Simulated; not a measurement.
ZnCdSe₂, ordered on the zincblende lattice (P-4m2) with 4 atoms a cell, relaxed with r2SCAN: 10 runs, each a construction of maximally localised Wannier functions. It is tetragonal, P-4m2 (No. 115); conventional cell a = 4.151 Å, c = 5.955 Å, 25.65 Å³ an atom. Zn has 4 Se at 2.47 Å; Se has 2 Zn at 2.47 Å and 2 Cd at 2.64 Å; Cd has 4 Se at 2.64 Å. Simulation only: spin-unpolarised, and no claim that this is the phase found in nature.

```xyz
4
Lattice="4.1506 0.0000 0.0000 0.0000 4.1506 0.0000 0.0000 0.0000 5.9548" Properties=species:S:1:pos:R:3 pbc="T T T"
Zn    0.0000    0.0000    0.0000
Se    0.0000    2.0753    1.3470
Cd    2.0753    2.0753    2.9774
Se    2.0753    0.0000    4.6078
```

Windows count from the top of the filled bands; a dash means that no such window was set (without an outer window there is no disentanglement). Rows marked drawn have settings drawn at random (some not listed).

| functional | SCF mesh | trial orbitals | functions | mesh | window (eV) | frozen (eV) | settings | Ω total (Å²) | Ω invariant (Å²) | largest spread (Å²) | least projectability | interpolation miss of the model's filled bands (eV, to the nearest computed level) |
| --- | --- | --- | --- | --- | --- | --- | --- | --- | --- | --- | --- | --- |
| PBE | 6×6×4 | Se s, Se p | 8 | 4×4×4 | – | – | chosen | 17.34 | 16.50 | 2.19 | 0.76 | 0.318 |
| PBE | 6×6×4 | Se s, Se p | 8 | 4×4×2 | – | – | chosen | 16.45 | 15.52 | 2.09 | 0.77 | 0.364 |
| PBE | 6×6×4 | Se s, Se p | 8 | 6×6×4 | – | – | chosen | 18.26 | 17.47 | 2.32 | 0.76 | 0.131 |
| PBE | 6×6×4 | Se p | 6 | 4×4×4 | – | – | chosen | 17.73 | 17.26 | 2.98 | 0.71 | 0.316 |
| PBE | 6×6×4 | Cd d, Zn d | 10 | 4×4×4 | – | – | chosen | 8.12 | 8.02 | 1.12 | 0.86 | 0.019 |
| r2SCAN | 6×6×4 | Se p | 6 | 4×4×4 | – | – | chosen | 17.18 | 16.78 | 2.88 | 0.73 | 0.252 |
| HSE06 | 4×4×4 | Se s, Se p | 8 | 4×4×4 | – | – | chosen | 15.85 | 14.97 | 1.99 | 0.82 | – |
| PBE | 6×6×4 | Se s, Se p | 8 | 5×5×5 | – | – | drawn | 18.05 | 17.26 | 2.29 | 0.76 | 0.214 |

Question: Estimate from these rows what the further settings give.
```csv
functional,SCF mesh,trial orbitals,functions,mesh,window (eV),frozen (eV),settings
r2SCAN,6×6×4,"Se s, Se p",8,4×4×4,–,–,chosen
PBE,6×6×4,"Cd d, Zn d, Se p",16,4×4×4,–,–,chosen
```

Answer:
```json
{"functional": "r2SCAN", "SCF mesh": "6×6×4", "trial orbitals": "Se s, Se p", "functions": "8", "mesh": "4×4×4", "window (eV)": "–", "frozen (eV)": "–", "settings": "chosen", "Ω total (Å²)": "16.85", "Ω invariant (Å²)": "16.01", "largest spread (Å²)": "2.14", "least projectability": "0.78", "interpolation miss of the model's filled bands (eV, to the nearest computed level)": "0.248"}
{"functional": "PBE", "SCF mesh": "6×6×4", "trial orbitals": "Cd d, Zn d, Se p", "functions": "16", "mesh": "4×4×4", "window (eV)": "–", "frozen (eV)": "–", "settings": "chosen", "Ω total (Å²)": "19.85", "Ω invariant (Å²)": "19.03", "largest spread (Å²)": "2.49", "least projectability": "0.77", "interpolation miss of the model's filled bands (eV, to the nearest computed level)": "0.318"}
```

A dash in the last column means that the miss wasn't evaluated.

For Se s, Se p with PBE the spread goes 16.45 Å² (4×4×2), 17.34 Å² (4×4×4), 18.26 Å² (6×6×4): finite differences on a coarse mesh understate it.

Spin-orbit coupling is left out.

Time and hardware: 10 timed runs behind this (inputs of 4 atoms) took 6.5 s to 2.4 min of wall time each (median 7.2 s), on 4 threads of Arm Neoverse V2. Launch command: `dft run input.yaml --threads 4 --pin off --max-ram 3686MiB --backend cpu --events-out ev --progress --plain --runs-dir out`. The hosts were shared, so the times are rough. The program was a development build.
